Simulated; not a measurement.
**LDA, PBE, PBEsol and r²SCAN on C**

```yaml
crystal:
  lattice:
    - [0.00000, 1.78578, 1.78578]
    - [1.78578, 0.00000, 1.78578]
    - [1.78578, 1.78578, 0.00000]
  atoms:
    - { symbol: C, position: [0.00000, 0.00000, 0.00000] }
    - { symbol: C, position: [0.25000, 0.25000, 0.25000] }
```

Atom numbers follow the list: C1, C2.

The conventional cell has a = 3.572 Å, b = 3.572 Å, c = 3.572 Å, α = 90.00°, β = 90.00°, γ = 90.00°. Around C (atom 1) lie 4 C at 1.55 Å.

The structure comes from a relaxation in the same program, started in the diamond type, and has space group Fd-3m. Whether it is a known phase or the ground state wasn't checked.

One fixed cell is solved with several functionals by frozen-core PAW, scalar-relativistically. A positive pressure means that the functional wants a larger cell.

The PAW files were made with PBE; their cores are remade for each functional.

Numerical set-up: a Γ-centred 13×13×13 k mesh, Fermi–Dirac smearing of 0.05 eV, cutoff 420 eV, no spin polarisation.

Cutoffs: PBE 420 eV, LDA 420 eV, PBEsol 420 eV, r²SCAN 500 eV.

```
setting  P (GPa)  gap over the k mesh and a high-symmetry path (eV)  lowest level at Γ above −25 eV, from the valence-band top or, without a gap, the Fermi level (eV)
    PBE     0.01                                               4.13                                                                                             -21.42
    LDA   -14.78                                               4.10                                                                                             -21.27
 PBEsol    -6.55                                               4.01                                                                                             -21.47
 r²SCAN    -4.20                                               4.36                                                                                             -22.62
```

Time and hardware: 4 timed runs behind this (inputs of 2 atoms) needed 1.4 to 73 s of wall time each, on one thread (processor not recorded). Launch command of the longest: `dft run input.yaml --threads 1 --pin off --max-ram 2048MiB --backend cpu --events-out ev --progress --plain --runs-dir out`. The program was a development build.
